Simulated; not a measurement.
**Two states of CrF3**

```
Cr F
1.0
     2.40491   -4.43208    0.00000
     2.40491   -1.56356   -4.14712
     5.28644    0.00000    0.00000
Cr F
2 6
Direct
  0.00000 0.00000 0.00000
  0.50000 0.50000 0.50000
  0.35000 0.75000 0.75000
  0.15000 0.35000 0.75000
  0.75000 0.15000 0.75000
  0.65000 0.25000 0.25000
  0.85000 0.65000 0.25000
  0.25000 0.85000 0.25000
```

The numbers come from plane-wave PAW DFT: r2SCAN, with U_eff = 4.57 eV on Cr d (all-electron-ortho-atomic projectors), 500 eV, 5×5×5 Γ-centred k points, methfessel-paxton occupations (width 0.2915 eV). Nothing was relaxed. The cell carries a charge of -2 e on a uniform background.

State A: Cr1 up, Cr2 up (collinear spin). State B: Cr1 up, Cr2 down (collinear spin).

**Question.** Which state is lower, and how do they differ?

**Answer.** State A is lower by 4.7 meV an atom at zero smearing.

| state | free energy (meV/atom) | largest moment in a small sphere (μB) | net moment (μB/cell) | gap on mesh (eV) | pressure (GPa) | largest force (eV/Å) |
| --- | --- | --- | --- | --- | --- | --- |
| A | 0.0 | 3.07 | 8.00 | 1.57 | n/a | 2.58 |
| B | 4.7 | 3.03 | 0.00 | 2.38 | n/a | 2.59 |

Origin: a known structure type with other elements, at an estimated volume, so it need not be a known compound. Caveats: the state breaks the symmetry of the cell; an odd or shifted mesh can miss the band edges, so this level's true gap may be smaller; atoms or cell far from equilibrium; charged cell with a uniform background; wide smearing.

Run times: of two timed runs behind this (inputs of 8 atoms), the shorter took 3.5 min of wall time and the longer 3.7 min, on one thread (processor not recorded). The program was a development build.
